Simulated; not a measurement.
AsSb as a buckled honeycomb monolayer at its r2SCAN geometry, run in a PAW code at 3 levels of theory. The calculation is spin-unpolarised, and the structure need not be a phase that has been made.

The LDA input:
```yaml
crystal:
  lattice:
    - [3.8384352834, 0.0, 0.0]
    - [-1.9192176417, 3.3241824662, 0.0]
    - [0.0, 0.0, 26.622587384]
  atoms:
    - { symbol: As, position: [0.3333333333, 0.6666666667, 0.3178561269] }
    - { symbol: Sb, position: [0.6666666667, 0.3333333333, 0.3737105276] }
  periodic: [true, true, false]
kpoints:
  mp_grid: { grid: [12, 12, 1] }
  band_path:
    path:
      - [0.0, 0.0, 0.0]
      - [0.5, 0.0, 0.0]
      - [0.3333333333, 0.3333333333, 0.0]
      - [0.0, 0.317708, 0.0]
    npoints: 1
hamiltonian:
  xc: lda
scf:
  occupations: { method: fixed }
  n_extra_bands: 4
output:
  forces: true
  stress: true
  eigenvalues: true
```

Main results, then, where recorded, the levels near the gap in eV from the Fermi energy (columns number the bands from 0), one row a point of the path (Γ, M, K, Γ–M (0.64)):
```
Crystal: 2 atoms, lattice volume = 339.695 Å³
Symmetry: 6 space group operations
Space group: P3m1 (ITA 156)
```
```
Basis set: ecut = 420 eV, 6617 PW (Γ)
Bands: 19, of which v1, the nominal top of the filled ones, is band 15 counted from 1 (14 counted from 0)
k-points: 19 of 144 (time reversal used)
Free energy (F): -11109.069909 eV
Fermi energy:    -5.432724 eV
--- Forces (eV/Å), atoms counted from 1 ---
  atom   1  As      0.00000      0.00000      0.13242
  atom   2  Sb      0.00000      0.00000    -0.13193
--- 2D stress c σ (N/m, compression-positive) ---
       -1.131037       0.000000       0.000000
        0.000000      -1.131037       0.000000
        0.000000       0.000000       0.000000
  P = ½ c Tr σ = -1.1310 N/m
```
```tsv
band_11	band_12	band_13	band_14	band_15	band_16	band_17
-6.707	-0.494	0.000	0.000	1.685	3.358	3.358
-8.245	-3.144	-1.682	-1.421	1.760	2.951	4.185
-8.532	-3.927	-1.980	-1.627	1.764	3.821	4.513
-7.208	-3.239	-1.316	-0.608	1.455	3.614	4.202
```

The LDA gap is indirect, 1.45 eV (Γ to Γ–M (0.64 of the way from Γ)), below the direct gap of 1.69 eV at Γ.

r2SCAN. Against the first input these blocks differ (the band path and keys that only write files left aside):
```yaml
hamiltonian:
  xc: r2scan
```

```
Basis set: ecut = 500 eV, 8479 PW (Γ)
Bands: 19, of which v1, the nominal top of the filled ones, is band 15 counted from 1 (14 counted from 0)
k-points: 19 of 144 (time reversal used)
Free energy (F): -11363.611090 eV
Fermi energy:    -5.470978 eV
--- Forces (eV/Å), atoms counted from 1 ---
  atom   1  As      0.00000      0.00000      0.00071
  atom   2  Sb      0.00000      0.00000    -0.00071
--- 2D stress c σ (N/m, compression-positive) ---
       -0.006321       0.000000       0.000000
        0.000000      -0.006321       0.000000
        0.000000       0.000000       0.000000
  P = ½ c Tr σ = -0.0063 N/m
```
```tsv
band_11	band_12	band_13	band_14	band_15	band_16	band_17
-6.763	-0.450	0.000	0.000	2.258	3.632	3.632
-8.388	-3.197	-1.762	-1.414	2.118	3.332	4.527
-8.675	-4.033	-2.028	-1.658	2.084	4.248	4.991
-7.269	-3.328	-1.377	-0.595	1.825	4.068	4.539
```

With r2SCAN the valence top lies at Γ and the conduction bottom at Γ–M (0.64 of the way from Γ), 1.83 eV higher; the smallest vertical gap, at Γ, is 2.26 eV. The mean stress is close to zero (-0.01 N/m).

Problem. Another run on the same cell gave
```
Basis set: ecut = 420 eV, 6617 PW (Γ)
Bands: 19, of which v1, the nominal top of the filled ones, is band 15 counted from 1 (14 counted from 0)
k-points: 7 of 36 (time reversal used)
hybrid outer 1: dexx = +1.097e-2 eV, tail = 8.52e-5 eV
hybrid outer 2: dexx = +2.253e-6 eV, tail = 5.52e-8 eV, Δε = 3.24e-3 eV, ΔF = 6.14e-3 eV/Å
hybrid outer 3: dexx = +6.173e-10 eV, tail = 7.05e-10 eV, Δε = 4.63e-5 eV, ΔF = 3.15e-4 eV/Å
Free energy (F): -11345.054494 eV
Fermi energy:    -5.938193 eV
--- Forces (eV/Å), atoms counted from 1 ---
  atom   1  As      0.00000      0.00000      0.12418
  atom   2  Sb      0.00000      0.00000    -0.12417
--- 2D stress c σ (N/m, compression-positive) ---
       -0.230334       0.000000       0.000000
        0.000000      -0.230334       0.000000
        0.000000       0.000000       0.000000
  P = ½ c Tr σ = -0.2303 N/m
```
```tsv
band_11	band_12	band_13	band_14	band_15	band_16	band_17
-7.328	-0.575	0.000	0.000	3.167	4.802	4.802
-9.029	-3.493	-1.892	-1.574	3.055	4.323	5.741
-9.323	-4.392	-2.240	-1.826	3.050	5.337	6.098
-7.828	-3.642	-1.478	-0.688	2.737	5.069	5.770
```
Which level of theory and mesh gave it?

Solution. It is PBE0, judged by the exchange loop and the size of the gap (a near hybrid could fit too), on 6×6×1; the blocks that differ from the first input, but for the band path:
```yaml
kpoints:
  mp_grid: { grid: [6, 6, 1] }
hamiltonian:
  xc: pbe0
```
With PBE0 the valence top lies at Γ and the conduction bottom at Γ–M (0.64 of the way from Γ), 2.74 eV higher; the smallest vertical gap, at Γ, is 3.17 eV. The mean stress, -0.2 N/m, is small, and the program warns that its thresholds are loose for a hybrid's stress.

The hybrids run on coarser meshes, which limits their stresses and small splittings of levels.

Totals of different functionals can't be compared.

No spin-orbit coupling is included; it can move band edges with weight on the heavy atoms by tenths of an eV.

The meshes of the hybrids are coarse, so their gaps aren't converged to the digits shown.

For some runs the program warns that the potential is rough where the density is thin, which bears on empty states near the vacuum.

Wall times with 2 atoms in the input: LDA single point, 5.9 s on 2 threads; PBE relaxation, 8 s on one NVIDIA H100 GPU, with 2 threads; r2SCAN relaxation, 8.1 s on one NVIDIA H100 GPU, with 2 threads; PBE band structure, 8.1 s on 2 threads; r2SCAN single point, 17 s on 2 threads; PBE0 single point, 49 s on one NVIDIA H100 GPU, with 2 threads. They ran on 2 threads of AMD EPYC 7R13 (Zen 3), plus one NVIDIA H100 GPU for 3 of the runs. This isn't a like-for-like benchmark. The hosts were shared, and the program was a development build.
